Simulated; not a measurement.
A single layer of LaN after relaxation:

```yaml
crystal:
  lattice:
    - [3.51998, 0.00000, 0.00000]
    - [0.00000, 3.51998, 0.00000]
    - [0.00000, 0.00000, 28.00000]
  periodic: [true, true, false]
  atoms:
    - { symbol: La, position: [0.00000, 0.00000, 0.49999] }
    - { symbol: N, position: [0.50000, 0.50000, 0.50001] }
```

These are results of DFT PBE+D3(BJ), scalar-relativistic, plane waves, PAW, not measurements. Settings: cutoff 420 eV, Γ-centred mesh 12×12×1 on the computed 2-atom cell, Gaussian smearing of 0.10 eV; no spin polarisation. No periodic images along c.

```
Band gap on the sampled k points : none (metal)
Work function                    : 2.27 eV
Bader charges (e)                : La1 1.76, N2 -1.76
```

Spin-orbit coupling is left out, which matters for the bands of heavy elements. Empty f levels come out too low without a Hubbard U and can form the conduction band's edge or flat bands above it. The sheet is a generated trial structure of the square type, which may not exist.

The PBE+D3(BJ) single point behind this (2 atoms in its input) took 44 s on 2 threads of Arm Neoverse V1, with a peak memory of 0.62 GiB. Launch command: `dft run input.yaml --threads 2 --pin off --max-ram 5632MiB --backend cpu --events-out ev --progress --plain --runs-dir out`. The host was shared, and the program was a development build.
